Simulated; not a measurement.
A set of 12 reactions (substitution), with CCSD(T)/CBS values in kJ/mol:

```csv
reaction,ΔE
`C[O][SnH]([CH3])[OH]` + `C[SeH]` → `C[Se]C` + `C[O][SnH2][OH]`,42.1
`N[CH2][GeH2][SiH3]` + H₂S → `[SiH3][GeH2][CH2]S` + NH₃,-38.0
`[CH3][AlH][CH2][GeH3]` + H₂S → `S[CH2][GeH3]` + `[CH3][AlH2]`,72.3
`OC[S][GeH3]` + `BS` → `BSCO` + `[SH][GeH3]`,-6.4
`CCO[SiH2]Cl` + NH₃ → `NCO[SiH2]Cl` + CH₄,8.3
`CN1COC1F` + `CC(=O)O` → `COC(C)=O` + `FC1NCO1`,26.0
`CB(Cl)[SeH]` + `[CH3][GeH2][SH]` → `C[S][GeH2][CH3]` + `ClB[SeH]`,63.8
`O=CB(F)[SiH3]` + `S=CS` → `O=CSC=S` + `FB[SiH3]`,-5.2
`C[NH][In]([CH3])[F]` + `B[SeH]` → `B[Se]C` + `C[NH][InH][F]`,28.7
`O=CBCl` + `CC(C)(C)O` → `CC(C)(C)OC=O` + `BCl`,-49.3
`CB(C)N` + `C[SiH](N)O` → `CN[SiH](C)O` + `CBN`,82.4
`FC#C[SiH3]` + H₂S → `[SiH3]C#CS` + H–F,-101.1
```

Isolated molecules relaxed with PBE0-D4/def2-TZVP; ΔE leaves out vibrations. CCSD(T)/CBS adds triple-zeta CCSD(T) − MP2 to the extrapolated MP2 energy (def2 sets, frozen cores). This one scheme is used for every species. DFT in def2-TZVPP. B3LYP here is the variant with VWN-RPA as its local correlation; programs differ in this. def2 core potentials past Kr. For Ge, In, Se, Sn outer-core shells are correlated without core-valence functions, which leaves a few kJ/mol of doubt a bond. Scalar relativity is left out up to krypton. One conformer a species, not always the lowest.

Problem. Give the mean, mean absolute and largest difference (level minus CCSD(T)/CBS, kJ/mol) for: PBE-D4, r2SCAN-D4, PBE0-D4, ωB97M-V, B2PLYP, r2SCAN, PBE0, B3LYP, HF/def2-TZVPP, MP2/def2-TZVPP, SCS-MP2/def2-TZVPP, HF/def2-QZVPP, SCS-MP2/def2-QZVPP, MP2/CBS(def2). (Estimate.)

Solution. The program gave:
```csv
level,mean,mean absolute,largest
PBE-D4,-3.0,5.2,-14.5
r2SCAN-D4,-2.2,5.4,-13.7
PBE0-D4,-1.7,4.1,8.9
ωB97M-V,0.0,3.8,15.5
B2PLYP,-1.4,3.7,8.6
r2SCAN,-2.0,5.5,-13.6
PBE0,-1.2,4.4,12.2
B3LYP,-1.1,5.4,16.9
HF/def2-TZVPP,0.0,8.0,24.4
MP2/def2-TZVPP,-1.4,2.8,-7.7
SCS-MP2/def2-TZVPP,-1.4,2.0,-4.0
HF/def2-QZVPP,0.0,8.0,24.8
SCS-MP2/def2-QZVPP,-1.5,1.5,-3.2
MP2/CBS(def2),-1.5,3.6,-14.1
```

The largest T1 diagnostic in the set is 0.019, for `O=CSC=S` (customary mark 0.02).

CCSD(T)/CBS is a level of theory with its own doubt, and the functionals carry their triple-zeta basis error, so these figures describe this set and don't rank the functionals.

Wall times of runs on species here (2 to 17 atoms): PBE-D4/def2-TZVPP single point (45 runs), 0.2 to 39 s each on 2 to 4 threads, plus one NVIDIA H100 GPU for 2 of the runs; B97M-V/def2-TZVPP single point (39 runs), 0.45 to 19 s each on 2 to 4 threads, plus one NVIDIA H100 GPU for one of the runs; MP2/def2-QZVPP single point (35 runs), 5.5 to 50 s each on 2 to 4 threads, plus one NVIDIA H100 GPU for 4 of the runs; PBE0-D4/def2-TZVP vibrational analysis (37 runs), 1.2 s to 5.1 min each on 2 to 4 threads, plus one NVIDIA H100 GPU for one of the runs. They ran on various AMD EPYC, Arm Neoverse and Intel Xeon processors (where recorded). Some hosts and some GPUs were shared, and the program was a development build.
